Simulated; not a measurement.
Structure: HgBr₂, 3R-MoS2 type, at its r2SCAN+rVV10 minimum. It is trigonal, R3m (No. 160); a = 3.877 Å, c = 19.902 Å in the conventional setting, 28.78 Å³ an atom. Hg is surrounded by 6 Br at 2.85 Å; Br is surrounded by 3 Hg at 2.85 Å.

```cif
data_structure
_symmetry_space_group_name_H-M 'P 1'
_symmetry_Int_Tables_number 1
_cell_length_a 7.0015
_cell_length_b 7.0015
_cell_length_c 7.0015
_cell_angle_alpha 32.143
_cell_angle_beta 32.143
_cell_angle_gamma 32.143
_cell_volume 86.34
loop_
_atom_site_label
_atom_site_type_symbol
_atom_site_fract_x
_atom_site_fract_y
_atom_site_fract_z
_atom_site_occupancy
Hg1 Hg 0.00002 0.00002 0.00002 1
Br1 Br 0.42194 0.42194 0.42194 1
Br2 Br 0.24471 0.24471 0.24471 1
```

4 runs of the program on this cell differ in the functional (and in the settings that go with it). Levels are in eV from each run's valence top; v1 is the last filled band, c1 the first empty one.

Run A, mean stress -2.3 GPa (compression positive):
```tsv
point	v2	v1	c1	c2
Γ	-0.25	-0.25	0.99	5.80
T	-0.10	-0.10	2.21	5.19
H₂	-1.00	-0.28	2.34	4.94
L	-0.43	-0.20	1.73	4.80
```

Run B, mean stress +0.8 GPa (compression positive):
```tsv
point	v2	v1	c1	c2
Γ	-0.27	-0.27	2.84	7.91
T	-0.10	-0.10	4.05	7.33
H₂	-1.11	-0.30	4.26	6.84
L	-0.48	-0.18	3.59	6.73
```

Run C, mean stress +1.0 GPa (compression positive):
```tsv
point	v2	v1	c1	c2
Γ	-0.26	-0.26	1.57	6.74
T	-0.11	-0.11	2.65	6.22
H₂	-1.00	-0.27	2.77	5.56
L	-0.43	-0.17	2.18	5.50
```

Run D, mean stress +0.8 GPa (compression positive):
```tsv
point	v2	v1	c1	c2
Γ	-0.26	-0.26	2.17	7.20
T	-0.10	-0.10	3.33	6.63
H₂	-1.09	-0.29	3.52	6.12
L	-0.47	-0.17	2.87	6.02
```

Question: Match the runs to LDA, r2SCAN, HSE06, PBE0.

Answer: A is LDA, B is PBE0, C is r2SCAN, D is HSE06. In order of the gap: LDA 0.99, r2SCAN 1.57, HSE06 2.17, PBE0 2.84 eV.

Note: simulated data, non-magnetic, for a generated structure that need not be the stable one.

Spin-orbit coupling is left out; in compounds of Pb, Bi, Tl or Hg it can lower a gap by up to about 1 eV, split its edges or invert the bands.

The stress of a hybrid is loosely converged in these runs.

Run times: 7 timed runs behind this (inputs of 3 atoms) took 11 s to 8.1 min of wall time each (median 97 s), on 2 threads of Arm Neoverse N1. Of these: LDA single point, 11 s; PBE band structure, 16 s; r2SCAN single point, 29 s; r2SCAN+rVV10 relaxation, 2.8 min; HSE06 single point, 8 min; PBE0 single point, 8.1 min. Launch command: `dft run input.yaml --threads 2 --pin off --max-ram 2211MiB --backend cpu --events-out ev --progress --plain --runs-dir out`. Each time covers all that its run computed. The hosts were shared, and the program was a development build.
